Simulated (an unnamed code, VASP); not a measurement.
# Two plane-wave programs on Ca

File INCAR:

```
SYSTEM = Ca
ALGO = Normal
DIPOL = 0.5 0.5 0.500
EDIFF = 1E-6
EDIFFG = -0.01
ENCUT = 600
GGA = PE
IBRION = 2
IDIPOL = 3
ISIF = 3
ISMEAR = -1
LASPH = .True.
LCHARG = .False.
LDIPOL = .True.
LREAL = .False.
LWAVE = .False.
NELM = 100
NSW = 80
PREC = Accurate
SIGMA = 0.05
```

File KPOINTS:

```
k-points
0
Gamma
  15 15 1
  0 0 0
```

The input POSCAR:

```
Ca
1.0
    3.5200000000      0.0000000000      0.0000000000
   -1.7600000000      3.0484094213      0.0000000000
    0.0000000000      0.0000000000     22.0000000000
Ca
1
Direct
    0.0000000000      0.0000000000      0.5000000000
```

Input for the unnamed code:

```yaml
crystal:
  lattice:
    - [3.52, 0.0, 0.0]
    - [-1.76, 3.0484094213, 0.0]
    - [0.0, 0.0, 22.0]
  atoms:
    - { symbol: Ca, position: [0.0, 0.0, 0.5] }
  periodic: [true, true, false]
kpoints:
  mp_grid: { grid: [15, 15, 1] }
scf:
  occupations: { method: fermi_dirac, width: 0.05 }
hamiltonian:
  xc: pbe
  pseudopotentials: { kind: paw }
output:
  forces: true
  stress: true
relax:
  f_tol: 0.01
  max_steps: 60
  cell: {}
```

Alike in both runs: task relaxation of cell and atoms; functional PBE; k mesh 15 × 15 × 1; occupations fermi-dirac, width 0.05 eV; no spin polarisation.

```csv
,VASP,unnamed code
version,VASP 6.6.1,unnamed code
potentials or method,"VASP PAW PBE potentials, release 64 (Ca_sv)","PAW with the unnamed code's default frozen-core files, scalar-relativistic"
plane-wave cutoff (eV),600,420
valence electrons in the cell,10,10
```

```csv
,VASP,unnamed code,unnamed code less VASP
relaxed volume (Å³/atom),284.20,306.58,+22.383
relaxed cell length with the largest relative difference (Å),21.995,23.800,+1.8046
energy change over the relaxation (meV/atom),-145,-144,+1.0
```

One of these differences is far larger than is usual between the two programs; its cause wasn't traced. The unnamed code warned: «slab_cell_height_set».

Caveats: the volume moved by over 15 %.

How long it took:

- unnamed code: 12 s of wall time on 2 threads of an Intel Xeon Platinum 8488C (Sapphire Rapids), started by `dft run input.yaml --threads 2 --pin off --max-ram 4096MiB --backend cpu --events-out ev --progress --plain --runs-dir out`.

Each run was timed once on a shared host, so it is rough. The unnamed code's time covers its whole relaxation, of 6 steps. The unnamed code was a development build. These times show the scale of the cost.
